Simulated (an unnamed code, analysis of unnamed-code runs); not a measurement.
## V_Mg under the (100) surface of MgS: energy against depth

Question: does neutral V_Mg prefer the (100) surface of MgS or the inside, and by how much? The same defect is put at one site in each of several layers from the top towards the middle of one slab. Model: a cell of 72 host atoms with 1 Mg taken out.

Program: the unnamed code. Level of theory: plane-wave PAW DFT, PBE; a slab with vacuum, neutral defects. Results are calculated unless marked as measured.

## 1. The starting structure

The cell holds 71 atoms: 35 Mg and 36 S. Its edges and angles: a = 11.050 Å, b = 11.050 Å, c = 21.000 Å, α = 90.0°, β = 90.0°, γ = 90.0°. It derives from MgS (space group Fm-3m), repeated 3×3×1. Vacuum lies along c. Nearest the centre at fractional (0.667, 0.667, 0.680): S38 at 2.52 Å, S47 at 2.61 Å, S63 at 2.61 Å, S39 at 2.61 Å, S71 at 2.62 Å, Mg43 at 3.54 Å, Mg35 at 3.54 Å, Mg59 at 3.54 Å.

Structure file:

```xyz
71
Lattice="11.0495 0.0000 0.0000 0.0000 11.0495 0.0000 0.0000 0.0000 21.0000" Properties=species:S:1:pos:R:3
Mg    3.6884    3.6869    9.1075
Mg    1.8499    1.8427    6.7046
Mg    3.6870    3.6847   14.2890
Mg    1.8458    1.8441   11.8876
S     3.6899    3.6861    6.4841
S     1.8474    1.8437    9.2234
S     3.6880    3.6845   11.7693
S     1.8454    1.8430   14.5112
Mg    3.6872    7.3698    9.1052
Mg    1.8455    5.5266    6.7022
Mg    3.6856    7.3678   14.2872
Mg    1.8460    5.5269   11.8842
S     3.6897    7.3681    6.4816
S     1.8467    5.5272    9.2214
S     3.6872    7.3683   11.7680
S     1.8462    5.5255   14.5084
Mg    3.6891   11.0522    9.1092
Mg    1.8487    9.2105    6.7018
Mg    3.6864   11.0520   14.2896
Mg    1.8454    9.2107   11.8846
S     3.6902   11.0513    6.4848
S     1.8464    9.2104    9.2217
S     3.6878   11.0517   11.7700
S     1.8453    9.2085   14.5080
Mg    7.3709    3.6875    9.1052
Mg    5.5322    1.8440    6.7035
Mg    7.3697    3.6851   14.2874
Mg    5.5299    1.8443   11.8865
S     7.3735    3.6862    6.4811
S     5.5301    1.8455    9.2230
S     7.3704    3.6863   11.7682
S     5.5290    1.8421   14.5099
Mg    7.3717    7.3699    9.1063
Mg    5.5319    5.5276    6.7030
Mg    5.5285    5.5276   11.8837
S     7.3740    7.3704    6.4814
S     5.5301    5.5295    9.2224
S     7.3707    7.3701   11.7694
S     5.5287    5.5258   14.5074
Mg    7.3715   11.0533    9.1062
Mg    5.5316    9.2095    6.7034
Mg    7.3710   11.0509   14.2898
Mg    5.5281    9.2105   11.8857
S     7.3725   11.0528    6.4825
S     5.5314    9.2109    9.2227
S     7.3711   11.0531   11.7703
S     5.5278    9.2095   14.5092
Mg   11.0554    3.6848    9.1066
Mg    9.2155    1.8422    6.7031
Mg   11.0515    3.6863   14.2897
Mg    9.2115    1.8453   11.8856
S    11.0561    3.6826    6.4821
S     9.2137    1.8450    9.2227
S    11.0541    3.6865   11.7702
S     9.2123    1.8457   14.5088
Mg   11.0538    7.3687    9.1041
Mg    9.2147    5.5262    6.7012
Mg   11.0528    7.3681   14.2859
Mg    9.2113    5.5283   11.8840
S    11.0554    7.3675    6.4803
S     9.2135    5.5272    9.2210
S    11.0540    7.3694   11.7670
S     9.2113    5.5293   14.5075
Mg   11.0553   11.0526    9.1068
Mg    9.2143    9.2115    6.7033
Mg   11.0540   11.0508   14.2887
Mg    9.2124    9.2117   11.8853
S    11.0565   11.0501    6.4819
S     9.2136    9.2112    9.2226
S    11.0541   11.0536   11.7695
S     9.2128    9.2122   14.5089
```

The cell's shortest repeat is 11.0 Å.

## 2. The clean slab

The slab is cut stoichiometric, symmetric and without a dipole, at the in-plane lattice of the database's bulk structure, and all its atoms relax. Miller indices refer to pymatgen's conventional standard cell, whose axes can be ordered otherwise than in the space-group symbol.

Contents of slab/input.yaml:

```yaml
crystal:
  lattice:
    - [3.683174, 0.0, 0.0]
    - [0.0, 3.683174, 0.0]
    - [0.0, 0.0, 21.0]
  atoms:
    - { symbol: Mg, position: [1.0, 1.0, 0.4379905] }
    - { symbol: Mg, position: [0.5, 0.5, 0.3139716] }
    - { symbol: Mg, position: [1.0, 1.0, 0.6860284] }
    - { symbol: Mg, position: [0.5, 0.5, 0.5620095] }
    - { symbol: S, position: [1.0, 1.0, 0.3139716] }
    - { symbol: S, position: [0.5, 0.5, 0.4379905] }
    - { symbol: S, position: [1.0, 1.0, 0.5620095] }
    - { symbol: S, position: [0.5, 0.5, 0.6860284] }
basis:
  ecutwfc: 420
  xc_grid: 2
hamiltonian:
  xc: pbe
  pseudopotentials: { kind: paw, paw: { folder: soft_1 } }
kpoints:
  mp_grid: { grid: [6, 6, 1] }
scf:
  occupations: { method: fermi_dirac, width: 0.01 }
  max_iter: 80
relax:
  f_tol: 0.01
  max_steps: 100
  random_displacement: { amplitude: 0.03, seed: 8506 }
output:
  forces: true
  eigenvalues: true
```

The run is started by

```bash
dft run input.yaml --threads 32 --pin off --max-ram 84787MiB --backend cuda --events-out ev --progress --plain --runs-dir out --max-vram 78GiB
```

Numbers of over 12 decimals in the logs are rounded to 6 here.

The program printed:

```text
[...]
Engine: dft, aarch64-unknown-linux-gnu
[...]
Pseudopotential: Mg, paw, valence charge 10, recommended cutoff 420 eV (normal), soft_1/Mg.paw
Pseudopotential: S, paw, valence charge 6, recommended cutoff 420 eV (normal), soft_1/S.paw
Functional definition: PBE
[...]
Crystal: 8 atoms, lattice volume = 284.881 Å³
Basis set: ecut = 420 eV, 5591 PW (Γ), exchange–correlation on 50×50×288 points (8 copies of the dense FFT grid, shifted against one another)
Bands: 40, of which v1, the nominal top of the filled ones, is band 32 counted from 1 (31 counted from 0)
[...]
k-points: 20 of 36 (time reversal used)
[...]
Functional: x = pbe(κ = 0.804, μ = 0.219515), c = pbe(β = 0.066725)
SCF iter   1: F=—  HF=-11316.358542 eV  |F-HF|=—  |Δ(HF+E_count)|=         —  Δρ=3.28e-2  dr2=7.01e0  ethr=3.10e-3  ⟨swp⟩=17.4  Hψ=5361  notcnv=0
[...]
SCF iter   5: F=-11314.333154 eV  HF=-11314.333154 eV  |F-HF|=3.53e-8  |Δ(HF+E_count)|=   4.98e-8  Δρ=3.66e-6  dr2=4.76e-8  ethr=1.56e-10  ⟨swp⟩=11.7  Hψ=4501  notcnv=0
SCF 6 converged in 5 iterations: F = -11314.333154 eV  dr2 = 4.76e-8
relax step   6: F+E_penalty+E_count = -11314.33315372 eV  Δ(F+E_penalty+E_count) = -2.431e-4 eV  max|allowed force component| = 4.214e-3 eV/Å  Δτ_max = 0.0088 Å  (5 SCF iters, accepted)
SCF converged after 5 iterations
Free energy (F): -11314.333154 eV
[...]
Fermi energy:    1.732032 eV
--- Per-component energies (eV) ---
[...]
--- Forces (eV/Å), atoms counted from 1 ---
[...]
--- Band table (eV; the first three rows and the last of 20) ---
[...]
--- Relaxed structure (6 steps of the walk, 6 accepted, 0 SCFs on fresh bases) ---
[...]
```

Elapsed: 8.4 s, on 1 × NVIDIA GB200 with 32 threads of Arm Neoverse V2, shared host; peak memory 1.1 GiB.

The steps of the relaxation:

```csv
step,energy less that of the first step (eV),largest force component (eV/Å)
1,0.0000,0.6628
2,-0.1385,0.3460
3,-0.1502,0.2336
4,-0.1679,0.0310
5,-0.1687,0.0194
6,-0.1690,0.0042
```

The atoms that moved most (Å, from the sites as typed, ahead of the random displacement, the mean shift of all atoms taken out):

```
atom     dx     dy      dz  length
 Mg2  0.000  0.000   0.113   0.113
 Mg3  0.000  0.000  -0.113   0.113
  S5  0.000  0.000  -0.105   0.105
  S8  0.000  0.000   0.105   0.105
 Mg1  0.000  0.000  -0.086   0.086
 Mg4  0.000  0.000   0.086   0.086
  S6  0.000  0.000   0.028   0.028
  S7  0.000  0.000  -0.028   0.028
```

With the common shift taken out, atoms move by up to 0.11 Å from the bulk-cut sites, and by up to 0.11 Å along the normal.

On a dense mesh the slab's energy differs by under 1 meV an atom, so the sampling is kept; the layers are compared at one sampling, where most of this error should cancel, which was not tested.

## 3. Does the supercell reconstruct?

The clean supercell is relaxed from displaced atoms, since a reconstruction that only the larger cell allows would otherwise be counted to the defect.

Contents of pristine.relax/input.yaml:

```yaml
crystal:
  lattice:
    - [11.049522, 0.0, 0.0]
    - [0.0, 11.049522, 0.0]
    - [0.0, 0.0, 21.0]
  atoms:
    - { symbol: Mg, position: [0.33378545, 0.33356242, 0.433711] }
    - { symbol: Mg, position: [0.16711578, 0.16689315, 0.31914859] }
    - { symbol: Mg, position: [0.33374773, 0.33356682, 0.68043823] }
    - { symbol: Mg, position: [0.16712451, 0.16690176, 0.56587572] }
[... 62 atom lines left out ...]
    - { symbol: Mg, position: [1.0004144, 1.00023349, 0.68043823] }
    - { symbol: Mg, position: [0.83379118, 0.83356842, 0.56587572] }
    - { symbol: S, position: [1.00045685, 1.00022264, 0.30874131] }
    - { symbol: S, position: [0.83379593, 0.83355645, 0.43910797] }
    - { symbol: S, position: [1.00047171, 1.00022753, 0.5604788] }
    - { symbol: S, position: [0.83378912, 0.83356367, 0.69084534] }
basis:
  ecutwfc: 420
  xc_grid: 2
hamiltonian:
  xc: pbe
  pseudopotentials: { kind: paw, paw: { folder: soft_1 } }
kpoints:
  mp_grid: { grid: [2, 2, 1] }
scf:
  occupations: { method: fermi_dirac, width: 0.01 }
  max_iter: 80
output:
  forces: true
relax:
  f_tol: 0.015
  max_steps: 80
  random_displacement: { amplitude: 0.05, seed: 8515 }
```

The program printed:

```text
[...]
Crystal: 72 atoms, lattice volume = 2563.931 Å³
Basis set: ecut = 420 eV, 50155 PW (Γ), exchange–correlation on 150×150×288 points (8 copies of the dense FFT grid, shifted against one another)
Bands: 360, of which v1, the nominal top of the filled ones, is band 288 counted from 1 (287 counted from 0)
[...]
k-points: 4
[...]
SCF 1 converged in 8 iterations: F = -101828.562090 eV  dr2 = 3.44e-6
[...]
relax step   1: F+E_penalty+E_count = -101828.56209027 eV  Δ(F+E_penalty+E_count) = +0.000e0 eV  max|allowed force component| = 4.828e-1 eV/Å  Δτ_max = 0.0000 Å  (8 SCF iters, dr2 threshold 5.63e-6 eV [...]
[...]
SCF 4 converged in 3 iterations: F = -101828.997987 eV  dr2 = 8.99e-8
relax step   4: F+E_penalty+E_count = -101828.99798745 eV  Δ(F+E_penalty+E_count) = -3.047e-7 eV  max|allowed force component| = 8.821e-3 eV/Å  Δτ_max = 0.0000 Å  (3 SCF iters, accepted)
SCF converged after 3 iterations
[...]
```

It took 4.2 s on 1 × NVIDIA GB200 with 32 threads; peak memory 1.5 GiB.

Atoms end at most 0.00 Å from the small cell's positions, so the small cell's structure is at least a local minimum.

## 4. The defect, layer by layer

Each layer's defect is relaxed from random displacements, at more than one total moment, because the electrons or holes left behind may pair or not. Layer 1 is shown in full.

Contents of layer1_M0.relax/input.yaml:

```yaml
crystal:
  lattice:
    - [11.049522, 0.0, 0.0]
    - [0.0, 11.049522, 0.0]
    - [0.0, 0.0, 21.0]
  atoms:
    - { symbol: Mg, position: [0.33380828, 0.33367411, 0.43368953] }
    - { symbol: Mg, position: [0.16742229, 0.16677186, 0.31926833] }
    - { symbol: Mg, position: [0.33367534, 0.33347441, 0.68042677] }
    - { symbol: Mg, position: [0.16704415, 0.16689599, 0.56607413] }
    - { symbol: S, position: [0.33394421, 0.33359661, 0.30876828] }
    - { symbol: S, position: [0.16719276, 0.16685632, 0.43921017] }
    - { symbol: S, position: [0.33377167, 0.33345705, 0.5604431] }
    - { symbol: S, position: [0.16701175, 0.16679609, 0.6910079] }
    - { symbol: Mg, position: [0.33369462, 0.66698146, 0.43357997] }
    - { symbol: Mg, position: [0.16702409, 0.50016937, 0.3191504] }
    - { symbol: Mg, position: [0.33355226, 0.66679746, 0.68034482] }
    - { symbol: Mg, position: [0.16706984, 0.50019253, 0.56591663] }
    - { symbol: S, position: [0.33392677, 0.66682338, 0.30864781] }
    - { symbol: S, position: [0.16712587, 0.50021841, 0.43911458] }
    - { symbol: S, position: [0.33369778, 0.66684751, 0.56037935] }
    - { symbol: S, position: [0.16708282, 0.50006543, 0.69087436] }
    - { symbol: Mg, position: [0.33387105, 1.00024443, 0.43376927] }
    - { symbol: Mg, position: [0.16730933, 0.833564, 0.3191328] }
    - { symbol: Mg, position: [0.33362259, 1.00022407, 0.68045721] }
    - { symbol: Mg, position: [0.16701103, 0.83358608, 0.56593481] }
    - { symbol: S, position: [0.33396528, 1.0001631, 0.30880045] }
    - { symbol: S, position: [0.16710439, 0.83355483, 0.43912712] }
    - { symbol: S, position: [0.33375045, 1.00019362, 0.56047696] }
    - { symbol: S, position: [0.16700334, 0.83338501, 0.6908563] }
    - { symbol: Mg, position: [0.667082, 0.33372701, 0.43357951] }
    - { symbol: Mg, position: [0.50067185, 0.16688289, 0.31921573] }
    - { symbol: Mg, position: [0.66697171, 0.3335041, 0.68035147] }
    - { symbol: Mg, position: [0.50046126, 0.16690785, 0.56602403] }
    - { symbol: S, position: [0.66731783, 0.33360375, 0.30862326] }
    - { symbol: S, position: [0.50048617, 0.1670252, 0.4391908] }
    - { symbol: S, position: [0.66703239, 0.33361987, 0.56039165] }
    - { symbol: S, position: [0.500384, 0.16671224, 0.6909464] }
    - { symbol: Mg, position: [0.6671534, 0.66699249, 0.43363472] }
    - { symbol: Mg, position: [0.50064794, 0.50025418, 0.3191883] }
    - { symbol: Mg, position: [0.50033922, 0.50025294, 0.56589125] }
    - { symbol: S, position: [0.66736184, 0.66702908, 0.30863749] }
    - { symbol: S, position: [0.50047996, 0.50042767, 0.4391597] }
    - { symbol: S, position: [0.66705787, 0.66700671, 0.56044818] }
    - { symbol: S, position: [0.50036024, 0.50009482, 0.69082964] }
    - { symbol: Mg, position: [0.66713608, 1.00034145, 0.43362911] }
    - { symbol: Mg, position: [0.50061758, 0.8334715, 0.31920984] }
    - { symbol: Mg, position: [0.66709099, 1.00012022, 0.68046565] }
    - { symbol: Mg, position: [0.50030308, 0.83356838, 0.56598569] }
    - { symbol: S, position: [0.66722732, 1.00030058, 0.30868841] }
    - { symbol: S, position: [0.5006009, 0.83360164, 0.43917579] }
    - { symbol: S, position: [0.66709899, 1.00032654, 0.5604903] }
    - { symbol: S, position: [0.50027125, 0.83347793, 0.69091269] }
    - { symbol: Mg, position: [1.0005293, 0.33348312, 0.43364886] }
    - { symbol: Mg, position: [0.83401812, 0.1667193, 0.31919319] }
    - { symbol: Mg, position: [1.00017974, 0.33361603, 0.680461] }
    - { symbol: Mg, position: [0.83365182, 0.16700394, 0.56597987] }
    - { symbol: S, position: [1.00059237, 0.33327752, 0.30867153] }
    - { symbol: S, position: [0.83385515, 0.16697529, 0.4391756] }
    - { symbol: S, position: [1.000413, 0.33363825, 0.56048474] }
    - { symbol: S, position: [0.8337267, 0.16704133, 0.69089329] }
    - { symbol: Mg, position: [1.00038865, 0.66687753, 0.4335285] }
    - { symbol: Mg, position: [0.83394694, 0.50012742, 0.31910651] }
    - { symbol: Mg, position: [1.00030023, 0.66682725, 0.68028105] }
    - { symbol: Mg, position: [0.8336411, 0.50031966, 0.56590478] }
    - { symbol: S, position: [1.00053293, 0.66677352, 0.30858483] }
    - { symbol: S, position: [0.83383533, 0.50021769, 0.43909442] }
    - { symbol: S, position: [1.00040643, 0.66694071, 0.5603346] }
    - { symbol: S, position: [0.83363365, 0.50041132, 0.69083173] }
    - { symbol: Mg, position: [1.00052289, 1.00028262, 0.4336585] }
    - { symbol: Mg, position: [0.83390618, 0.83365913, 0.31920681] }
    - { symbol: Mg, position: [1.00040964, 1.00011765, 0.68041648] }
    - { symbol: Mg, position: [0.83374006, 0.8336708, 0.56596843] }
    - { symbol: S, position: [1.00063473, 1.00005494, 0.30866354] }
    - { symbol: S, position: [0.83384998, 0.83363076, 0.43917036] }
    - { symbol: S, position: [1.00041677, 1.00036595, 0.56045267] }
    - { symbol: S, position: [0.83376932, 0.83371523, 0.69090168] }
basis:
  ecutwfc: 420
  xc_grid: 2
hamiltonian:
  xc: pbe
  pseudopotentials: { kind: paw, paw: { folder: soft_1 } }
kpoints:
  mp_grid: { grid: [2, 2, 1] }
scf:
  occupations: { method: fermi_dirac, width: 0.01 }
  max_iter: 80
output:
  forces: true
relax:
  f_tol: 0.03
  max_steps: 90
  random_displacement: { amplitude: 0.05, seed: 8507 }
```

The program printed:

```text
[...]
Crystal: 71 atoms, lattice volume = 2563.931 Å³
Basis set: ecut = 420 eV, 50155 PW (Γ), exchange–correlation on 150×150×288 points (8 copies of the dense FFT grid, shifted against one another)
Bands: 354, of which v1, the nominal top of the filled ones, is band 283 counted from 1 (282 counted from 0)
[...]
k-points: 4
[...]
SCF 1 converged in 20 iterations: F = -99899.389560 eV  dr2 = 1.49e-5
[...]
relax step   1: F+E_penalty+E_count = -99899.38955985 eV  Δ(F+E_penalty+E_count) = +0.000e0 eV  max|allowed force component| = 5.784e-1 eV/Å  Δτ_max = 0.0000 Å  (20 SCF iters, dr2 threshold 2.25e-5 eV [...]
[...]
SCF 4 converged in 17 iterations: F = -99900.108028 eV  dr2 = 6.98e-8
[...]
relax step   4: F+E_penalty+E_count = -99900.10802820 eV  Δ(F+E_penalty+E_count) = -2.945e-3 eV  max|allowed force component| = 1.978e-2 eV/Å  Δτ_max = 0.0130 Å  (17 SCF iters, accepted)
SCF converged after 17 iterations
[...]
```

Elapsed: 12 s, on 1 × NVIDIA GB200 with 32 threads; peak memory 1.4 GiB; 33 s of CPU time.

[end of part 1 of 2]

[Logs are printed without paths, hosts, clocks, repeated set-up lines and the standing remarks that a program may print on its own settings, such as how far it seeks lower states.]

[Hosts, paths, dates, database ids (printed as entryN), source tags and the programs' standing remarks are cut or masked in the printed files.]

[Maps of the electrostatic potential energy from the unnamed code leave out the sawtooth potential of an applied field or a dipole correction, so their vacuum need not be flat.]
